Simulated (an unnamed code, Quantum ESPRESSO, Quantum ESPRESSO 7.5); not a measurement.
# H-SiSi-Cl chair, 1 layer against a metal electrode

How does the Fermi level of H-SiSi-Cl chair, 1 layer move as charge is added against a counter-electrode?

Calculated with Quantum ESPRESSO 7.5; plane-wave DFT, LDA, GBRV ultrasoft pseudopotentials (geometry by the unnamed code with PAW datasets; geometry under PBE).

## (1) Set-up

The cell holds 4 atoms: 1 Cl, 2 Si and 1 H. Cell: a = 3.663 Å, b = 3.663 Å, c = 20.290 Å, α = 90.0°, β = 90.0°, γ = 120.0°. Vacuum lies along c.

As a file:

```cif
data_structure
_symmetry_space_group_name_H-M 'P 1'
_symmetry_Int_Tables_number 1
_cell_length_a 3.6630
_cell_length_b 3.6630
_cell_length_c 20.2900
_cell_angle_alpha 90.000
_cell_angle_beta 90.000
_cell_angle_gamma 120.000
_cell_volume 235.77
loop_
_atom_site_label
_atom_site_type_symbol
_atom_site_fract_x
_atom_site_fract_y
_atom_site_fract_z
_atom_site_occupancy
Cl1 Cl 0.66667 0.33333 0.39428 1
Si2 Si 0.66667 0.33333 0.49926 1
Si3 Si 0.33333 0.66667 0.53573 1
H4 H 0.33333 0.66667 0.60572 1
```

This sheet is a model structure: its symmetry is held, and its stability is not tested here.

## (2) Geometry from the unnamed code

A relaxation in the unnamed code fixes the structure of this slab for the runs on it.

input.yaml reads:

```yaml
crystal:
  lattice:
    - [3.663, 0.0, 0.0]
    - [-1.8315, 3.1722510541, 0.0]
    - [0.0, 0.0, 20.29]
  atoms:
    - { symbol: Cl, position: [0.6666666667, 0.3333333333, 0.394282898] }
    - { symbol: Si, position: [0.6666666667, 0.3333333333, 0.4992607196] }
    - { symbol: Si, position: [0.3333333333, 0.6666666667, 0.5357318876] }
    - { symbol: H, position: [0.3333333333, 0.6666666667, 0.605717102] }
kpoints:
  mp_grid: { grid: [12, 12, 1] }
hamiltonian:
  xc: pbe
scf:
  occupations: { method: fermi_dirac, width: 0.05 }
  convergence: { dr2_threshold: 1.0e-08 }
efield:
  axis: 3
  dipole_correction: true
  ramp_position: 0.97
  ramp_width: 0.04
relax:
  f_tol: 0.01
  cell: { fix: [c, alpha, beta] }
output:
  write_potential: true
  write_density: true
  volumetric_format: npy
```

On the command line:

```console
dft run input.yaml --threads 4 --pin off --max-ram 8192MiB --backend cpu --events-out ev --progress --plain --runs-dir out
```

Numbers of over 12 decimals in the logs are rounded to 6 here.

Log:

```text
Warning: relax.cell: scf.convergence.dr2_threshold = 1e-8 eV is looser than the 4e-10 eV advised for a relaxation that steers and ends on the stress (1e-10 eV for each atom of the cell: 4). What an SCF threshold leaves in a stress goes as its square root, and in the free energy as the threshold itself, and one threshold admits the most on a small cell: [figures from the program's tests cut] Set scf.convergence.dr2_threshold to 4e-10 eV or tighter. The threshold is an SCF's pass mark: one that does not reach it within its budget of iterations ends unconverged, or closes short of it on a stop that the run arms, and scf.convergence.dr2_threshold's page says what that costs each kind of run
Engine: dft, aarch64-unknown-linux-gnu
Pseudopotentials: kind: paw
Pseudopotential: Cl, paw, valence charge 7, recommended cutoff 420 eV (normal), Cl.paw
Pseudopotential: Si, paw, valence charge 4, recommended cutoff 420 eV (normal), Si.paw
Pseudopotential: H, paw, valence charge 1, recommended cutoff 420 eV (normal), H.paw
Functional definition: PBE
  parameter kappa = 0.804
  parameter beta = 0.066725
  exchange = pbe_x(kappa = kappa, mu = beta*pi^2/3)
  correlation = pbe_c(beta = beta)
Crystal: 4 atoms, lattice volume = 235.769 Å³
Basis set: ecut = 420 eV, 4603 PW (Γ), exchange–correlation on 50×50×288 points (8 copies of the dense FFT grid, shifted against one another)
Bands: 12, of which v1, the nominal top of the filled ones, is band 8 counted from 1 (7 counted from 0)
Symmetry: 6 space group operations
Space group: P3m1 (ITA 156), of the structure as read, at distance tolerance 6.2e-5 Å
k-points: 19 of 144 (time reversal used)
Non-local potential: Cl, projectors of the file, l = 0: 2, l = 1: 2, l = 2: 2
Non-local potential: Si, projectors of the file, l = 0: 2, l = 1: 2, l = 2: 2
Non-local potential: H, projectors of the file, l = 0: 2, l = 1: 1
PAW form: soft (Blöchl's): semilocal exchange-correlation on the pseudo side does not see the compensation charge
PAW one-centre angular grid: Cl, 110 points (default); XC on 64 Gauss nodes
PAW one-centre angular grid: Si, 110 points (default); XC on 64 Gauss nodes
PAW one-centre angular grid: H, 110 points (default); XC on 64 Gauss nodes
Initial density: superposition of atomic densities (neutral atoms: chi_scale 0, normalization atom), corrected by the library's trained network
Initial wavefunctions: pseudopotential atomic-orbital guess
Functional: x = pbe(κ = 0.804, μ = 0.219515), c = pbe(β = 0.066725)
SCF iter   1: F=—  HF=-2367.858276 eV  |F-HF|=—  |Δ(HF+E_count)|=         —  Δρ=1.93e-3  dr2=5.44e-2  ethr=1.77e-3  p=0.144 e·Å  D=1.11e-1 V/Å  ΔV_dip=-2.25 eV  dr2_dipole=1.46e-2  V_vac-E_F(+/−)=3.31/5.56 eV  ⟨swp⟩=9.0  Hψ=2051  notcnv=0
efield: sawtooth ramp at fractional position 0.9700 (set: `efield.ramp_position`, or a place that a band, a saddle search or an elastic batch's reference lends), width 0.0400; the density the first Hamiltonian is built on has a dipole p = 0.144 e·Å; the dipole correction subtracts the counter field D = 1.11e-1 V/Å, which shifts the + side's vacuum level by -2.25 eV against the − side's; the planar-averaged density in the ramp window peaks in size at 6.5e-6 e/Å³
preconditioner: auto → none  [insulator: Δε(μ)=1.788 eV  Ē_g=9.681 eV  σ=0.050 eV  W_gap=1.00  n_scr=10 (ndim 8)  ℏωp=9.7 eV  f_vac=0.646  D(μ)=0.00/eV (n_scr^D=0)  ε∞_Penn≈2.0]
SCF iter   2: F=—  HF=-2367.882023 eV  |F-HF|=—  |Δ(HF+E_count)|=   2.37e-2  Δρ=3.21e-3  dr2=1.73e-1  ethr=3.40e-4  p=0.047 e·Å  D=3.59e-2 V/Å  ΔV_dip=-0.73 eV  dr2_dipole=4.62e-2  V_vac-E_F(+/−)=3.94/4.67 eV  ⟨swp⟩=4.3  Hψ=604  notcnv=0  recentre
SCF iter   3: F=—  HF=-2367.846352 eV  |F-HF|=—  |Δ(HF+E_count)|=   3.57e-2  Δρ=5.75e-4  dr2=1.58e-3  ethr=3.40e-4  p=0.112 e·Å  D=8.60e-2 V/Å  ΔV_dip=-1.75 eV  dr2_dipole=4.61e-4  V_vac-E_F(+/−)=3.52/5.27 eV  ⟨swp⟩=4.1  Hψ=506  notcnv=0
SCF iter   4: F=—  HF=-2367.846402 eV  |F-HF|=—  |Δ(HF+E_count)|=   5.04e-5  Δρ=2.66e-4  dr2=1.66e-4  ethr=9.86e-6  p=0.103 e·Å  D=7.93e-2 V/Å  ΔV_dip=-1.61 eV  dr2_dipole=1.00e-6  V_vac-E_F(+/−)=3.55/5.16 eV  ⟨swp⟩=2.4  Hψ=479  notcnv=0
SCF iter   5: F=—  HF=-2367.846570 eV  |F-HF|=—  |Δ(HF+E_count)|=   1.68e-4  Δρ=6.99e-5  dr2=1.09e-5  ethr=1.04e-6  p=0.102 e·Å  D=7.83e-2 V/Å  ΔV_dip=-1.59 eV  dr2_dipole=6.67e-7  V_vac-E_F(+/−)=3.56/5.15 eV  ⟨swp⟩=2.2  Hψ=395  notcnv=0
SCF iter   6: F=—  HF=-2367.846527 eV  |F-HF|=—  |Δ(HF+E_count)|=   4.26e-5  Δρ=2.15e-5  dr2=1.66e-6  ethr=6.83e-8  p=0.102 e·Å  D=7.85e-2 V/Å  ΔV_dip=-1.59 eV  dr2_dipole=3.77e-7  V_vac-E_F(+/−)=3.56/5.15 eV  ⟨swp⟩=2.1  Hψ=389  notcnv=0
SCF iter   7: F=—  HF=-2367.846571 eV  |F-HF|=—  |Δ(HF+E_count)|=   4.35e-5  Δρ=4.61e-6  dr2=5.29e-8  ethr=1.04e-8  p=0.102 e·Å  D=7.83e-2 V/Å  ΔV_dip=-1.59 eV  dr2_dipole=3.50e-9  V_vac-E_F(+/−)=3.56/5.15 eV  ⟨swp⟩=2.1  Hψ=346  notcnv=0
SCF iter   8: F=-2367.846571 eV  HF=-2367.846571 eV  |F-HF|=8.66e-9  |Δ(HF+E_count)|=   1.14e-7  Δρ=1.49e-6  dr2=4.98e-9  ethr=6.25e-11  p=0.102 e·Å  D=7.83e-2 V/Å  ΔV_dip=-1.59 eV  dr2_dipole=1.98e-10  V_vac-E_F(+/−)=3.56/5.15 eV  ⟨swp⟩=9.7  Hψ=1528  notcnv=0
SCF 1 converged in 8 iterations: F = -2367.846571 eV  dr2 = 4.98e-9
  greatest PAW one-centre occupation: 0.910 electrons in one spin orbital (limit 2), on the Cl atom at site 0 (counted from 0), in its partial waves of l = 0
relax step   1: F+E_penalty+E_count = -2367.84657105 eV  Δ(F+E_penalty+E_count) = +0.000e0 eV  max|allowed force component| = 1.812e0 eV/Å  Δτ_max = 0.0000 Å  P = +2.628 GPa  Ω = 235.769 Å³  fix = [c, alpha, beta]  reactions: c +0.717 GPa  (8 SCF iters, accepted)
Crystal: 4 atoms, lattice volume = 256.508 Å³
Basis set: ecut = 420 eV, 4975 PW (Γ), exchange–correlation on 50×50×288 points (8 copies of the dense FFT grid, shifted against one another)
Initial density: handed on by an earlier stage of this run
Initial wavefunctions: those handed on with the density
iter 1 solved again at ethr=3.22e-4 eV; its pass at ethr=3.10e-3 eV (dr2=5.15e-2 eV) is discarded
SCF iter   1: F=—  HF=-2368.217580 eV  |F-HF|=—  |Δ(HF+E_count)|=         —  Δρ=3.86e-3  dr2=5.13e-2  ethr=3.22e-4  p=0.111 e·Å  D=7.83e-2 V/Å  ΔV_dip=-1.59 eV  dr2_dipole=2.86e-4  V_vac-E_F(+/−)=3.38/4.97 eV  ⟨swp⟩=1.3  Hψ=2213  notcnv=0
[...]
SCF 3 converged in 8 iterations: F = -2368.253352 eV  dr2 = 2.12e-9
relax step   3: F+E_penalty+E_count = -2368.25335203 eV  Δ(F+E_penalty+E_count) = -5.269e-2 eV  max|allowed force component| = 1.956e-1 eV/Å  Δτ_max = 0.0421 Å  P = +0.099 GPa  Ω = 265.158 Å³  energy of the carried Pulay correction = -2.254e-3 eV  fix = [c, alpha, beta]  reactions: c -0.111 GPa  (8 SCF iters, accepted)
[...]
relax step   4: F+E_penalty+E_count = -2368.25687909 eV  Δ(F+E_penalty+E_count) = -3.527e-3 eV  max|allowed force component| = 8.608e-2 eV/Å  Δτ_max = 0.0204 Å  P = +0.034 GPa  Ω = 269.455 Å³  energy of the carried Pulay correction = -2.561e-3 eV  fix = [c, alpha, beta]  reactions: c +0.115 GPa  (8 SCF iters, accepted)
[...]
relax step   5: F+E_penalty+E_count = -2368.25740263 eV  Δ(F+E_penalty+E_count) = -5.235e-4 eV  max|allowed force component| = 7.808e-3 eV/Å  Δτ_max = 0.0068 Å  P = +0.003 GPa  Ω = 268.906 Å³  energy of the carried Pulay correction = -2.522e-3 eV  fix = [c, alpha, beta]  reactions: c +0.001 GPa  (7 SCF iters, accepted)
Basis set: ecut = 420 eV, 5311 PW (Γ), exchange–correlation on 54×54×288 points (8 copies of the dense FFT grid, shifted against one another)
Initial wavefunctions: pseudopotential atomic-orbital guess (no wavefunctions were taken with the density)
iter 1 solved again at ethr=2.46e-6 eV; its pass at ethr=3.10e-3 eV (dr2=3.94e-4 eV) is discarded
SCF iter   1: F=—  HF=-2368.261016 eV  |F-HF|=—  |Δ(HF+E_count)|=         —  Δρ=1.70e-4  dr2=6.38e-6  ethr=2.46e-6  p=0.082 e·Å  D=5.53e-2 V/Å  ΔV_dip=-1.12 eV  dr2_dipole=1.47e-7  V_vac-E_F(+/−)=4.03/5.15 eV  ⟨swp⟩=3.4  Hψ=2622  notcnv=0
efield: sawtooth ramp at fractional position 0.9700 (set: `efield.ramp_position`, or a place that a band, a saddle search or an elastic batch's reference lends), width 0.0400; the density the first Hamiltonian is built on has a dipole p = 0.082 e·Å; the dipole correction subtracts the counter field D = 5.53e-2 V/Å, which shifts the + side's vacuum level by -1.12 eV against the − side's; the planar-averaged density in the ramp window peaks in size at 1.4e-6 e/Å³
preconditioner: auto → none  [insulator: Δε(μ)=1.828 eV  Ē_g=8.282 eV  σ=0.050 eV  W_gap=1.00  n_scr=10 (ndim 8)  ℏωp=8.5 eV  f_vac=0.652  D(μ)=0.00/eV (n_scr^D=0)  ε∞_Penn≈2.0]
SCF iter   2: F=—  HF=-2368.261994 eV  |F-HF|=—  |Δ(HF+E_count)|=   9.78e-4  Δρ=8.53e-5  dr2=2.72e-6  ethr=3.99e-8  p=0.082 e·Å  D=5.51e-2 V/Å  ΔV_dip=-1.12 eV  dr2_dipole=4.29e-7  V_vac-E_F(+/−)=4.03/5.15 eV  ⟨swp⟩=2.0  Hψ=392  notcnv=0
SCF iter   3: F=—  HF=-2368.262333 eV  |F-HF|=—  |Δ(HF+E_count)|=   3.38e-4  Δρ=4.21e-5  dr2=5.38e-6  ethr=1.70e-8  p=0.082 e·Å  D=5.55e-2 V/Å  ΔV_dip=-1.13 eV  dr2_dipole=1.28e-6  V_vac-E_F(+/−)=4.03/5.16 eV  ⟨swp⟩=2.1  Hψ=362  notcnv=0
SCF iter   4: F=—  HF=-2368.262438 eV  |F-HF|=—  |Δ(HF+E_count)|=   1.06e-4  Δρ=5.78e-6  dr2=5.83e-8  ethr=1.70e-8  p=0.082 e·Å  D=5.53e-2 V/Å  ΔV_dip=-1.12 eV  dr2_dipole=4.33e-9  V_vac-E_F(+/−)=4.03/5.15 eV  ⟨swp⟩=2.2  Hψ=330  notcnv=0
SCF iter   5: F=-2368.262441 eV  HF=-2368.262441 eV  |F-HF|=4.20e-8  |Δ(HF+E_count)|=   3.08e-6  Δρ=1.74e-6  dr2=4.93e-9  ethr=6.25e-11  p=0.082 e·Å  D=5.53e-2 V/Å  ΔV_dip=-1.12 eV  dr2_dipole=1.84e-10  V_vac-E_F(+/−)=4.03/5.15 eV  ⟨swp⟩=10.0  Hψ=1937  notcnv=0
SCF 6 converged in 5 iterations: F = -2368.262441 eV  dr2 = 4.93e-9
relax step   6: F+E_penalty+E_count = -2368.26244146 eV  Δ(F+E_penalty+E_count) = -5.039e-3 eV  max|allowed force component| = 7.435e-3 eV/Å  Δτ_max = 0.0000 Å  P = +0.022 GPa  Ω = 268.906 Å³  fix = [c, alpha, beta]  reactions: c +0.006 GPa  stress off target by 3.03e-2 GPa on what of the cell is left free  SCF on the basis re-selected at this cell (its energy is not comparable with the rows above)  (5 SCF iters)
basis re-selected at this cell: Δ(F+E_penalty+E_count) = -5.039e-3 eV, ΔP = +0.020 GPa vs the last step (what re-selecting the basis moved, of the pressure what is left beyond the Pulay correction that the steps carried, after the strain that the cell walked since its last selection, with what the two solves' SCF thresholds leave and, on support functions, any second-order correction that the steps lacked; it is no measure of the basis error at this ecutwfc). The dense FFT grid was sized anew with the basis: this SCF ran on 27×27×144 points, the steps before it on 25×25×144, so part of this shift can come from that change (see relax.cell in the input reference). [rest of the remark cut]
WARN: The output density's exchange-correlation potential varies sharply where the density is thin. Do not read a vacuum level from v_tot or v_xc, or from such a field of the output density. On a cell that repeats whose density bears no net charge and no dipole along the vacuum's axis use v_es (v_loc + v_h of the components); under efield.dipole_correction with no amplitude use v_es + v_field, which holds any externa [...]
SCF converged after 5 iterations
Free energy (F): -2368.262441 eV
Harris-Foulkes:  -2368.262441 eV  (|F-HF|=4.20e-8)
Internal energy: -2368.262441 eV  (E = F + TS)
E sigma→0 (E₀):  -2368.262441 eV
Fermi energy:    -2.067148 eV
Dipole field:    D = 0.055269 V/Å  (p = 0.082134 e·Å, saw-weighted, corrected)
Work function:   Φ+ = 4.0312 eV   Φ− = 5.1526 eV
Levels:          The Fermi level and band energies are counted from a zero that moves with the ramp; work functions are not
--- Per-component energies (eV) ---
  E_band       = -135.896884
  E_kinetic    = 254.442895
  E_local      = -3652.453610  (includes V_loc(G=0)·N_el)
  E_nonlocal   = 81.525281
  E_hartree    = 1704.139074
  E_xc         = -225.497850
  E_vxc        = -225.690187  (∫ρ·V_xc dr)
  E_paw        = -1685.291096  (= ΣΔE_a)
  E_vpaw       = -2.380266  (= ΣTr[D̂ρ^β])
  E_aug_tail   = -0.001112  (compensation charges beyond the density's cutoff)
  E_efield     = 0.002270  (sawtooth field / dipole correction)
  E_vefield    = 0.381755  (∫n·V_field dr)
  E_ewald      = 1154.871706
  E_smearing   = -0.000000  (= −TS)
  E_closure    = 0.000000  (closes the sum)
  Σ components = -2368.262441   (vs F -2368.262441, Δ=0.00e0)
--- Forces (eV/Å), atoms counted from 1 ---
  atom   1  Cl    -0.00000000    -0.00000000    -0.00742292
  atom   2  Si     0.00000000     0.00000000     0.00683967
  atom   3  Si     0.00000000    -0.00000000     0.00415716
  atom   4  H     -0.00000000    -0.00000000    -0.00352495
  max |Σ_I F_I| component: 4.90e-5 eV/Å
--- Stress (GPa, compression-positive) ---
        0.030335       0.000000       0.000000
        0.000000       0.030335       0.000000
        0.000000       0.000000       0.006281
  P = ⅓ Tr σ = 0.0223 GPa (0.223 kbar)
--- Band table (eV; the first three rows and the last of 19) ---
  k-point 0: bands = [... 4 lower, -5.3044, -5.3044, -2.9811, -2.9811, -1.1530, 0.7225, 0.7225, 0.7379]
  k-point 1: bands = [... 4 lower, -5.4515, -5.3406, -3.5114, -3.1029, -0.7614, 0.6153, 0.9751, 0.9969]
  k-point 2: bands = [... 4 lower, -5.8597, -5.4392, -4.3235, -3.3741, -0.5011, 0.5479, 1.5961, 1.7016]
  k-point 18: bands = [... 4 lower, -6.8224, -6.7567, -5.2296, -5.1156, 0.6025, 1.4573, 2.2332, 3.5478]
--- Relaxed structure (5 steps of the walk, 5 accepted, 1 SCFs on fresh bases) ---
  F+E_penalty+E_count = -2368.26244146 eV   max|allowed force component| = 7.435e-3 eV/Å   (the final SCF, on the basis selected at the relaxed cell)
  cell:  # Å, volume = 268.9062 Å³
    - [3.911957, 0, 0]
    - [-1.955978, 3.387854, 0]
    - [0, 0, 20.29]
  atoms:
    - { symbol: Cl, position: [0.666667, 0.333333, 0.395667] }
    - { symbol: Si, position: [0.666667, 0.333333, 0.497957] }
    - { symbol: Si, position: [0.333333, 0.666667, 0.533586] }
    - { symbol: H, position: [0.333333, 0.666667, 0.607783] }
```

The job ended after 8.6 s (4 threads of Arm Neoverse V2, shared host; peak memory 0.49 GiB; 32 s of CPU time).

The steps of the relaxation:

```
step  energy less that of the first step (eV)  largest force component (eV/Å)  pressure (GPa)  volume (Å³)
   1                                   0.0000                          1.8120            2.63       235.77
   2                                  -0.3541                          0.5932            0.99       256.51
   3                                  -0.4068                          0.1956            0.10       265.16
   4                                  -0.4103                          0.0861            0.03       269.45
   5                                  -0.4108                          0.0078            0.00       268.91
  6*                                  -0.4159                          0.0074            0.02       268.91
```

Relaxation steps marked * repeat the geometry before them on a plane-wave basis chosen anew for their cell, so energy and pressure can jump there.

Forces are held to the 6 operations that the run works with; a distortion that breaks them can't arise in this run.

```
cell as run  before  after  change
      a (Å)   3.663  3.912  +6.8 %
      b (Å)   3.663  3.912  +6.8 %
```

The atoms that moved most (Å, along periodic axes as changes of fractional coordinates times the final cell, across vacuum about the mean position):

```
atom     dx     dy      dz  length
 Si3  0.000  0.000  -0.044   0.044
  H4  0.000  0.000   0.042   0.042
 Cl1  0.000  0.000   0.028   0.028
 Si2  0.000  0.000  -0.026   0.026
```

Numbers from this step:

```
free energy                                                      : -2368.2624 eV
Fermi energy                                                     : -2.067 eV
gap by band count                                                : 1.828 eV
symmetry operations                                              : 6
dipole along the normal                                          : 0.08213 e·Å
vacuum level at the upper face over a Fermi level inside the gap : 4.031 eV
vacuum level at the lower face over a Fermi level inside the gap : 5.153 eV
```

(Part 1 of 5 ends here.)

[Logs are printed without paths, hosts, clocks, repeated set-up lines and the standing remarks that a program may print on its own settings, such as how far it seeks lower states.]

[Hosts, paths, dates, database ids (printed as entryN), source tags and the programs' standing remarks are cut or masked in the printed files.]

[Maps of the electrostatic potential energy from the unnamed code leave out the sawtooth potential of an applied field or a dipole correction, so their vacuum need not be flat; planar profiles and work functions include it.]
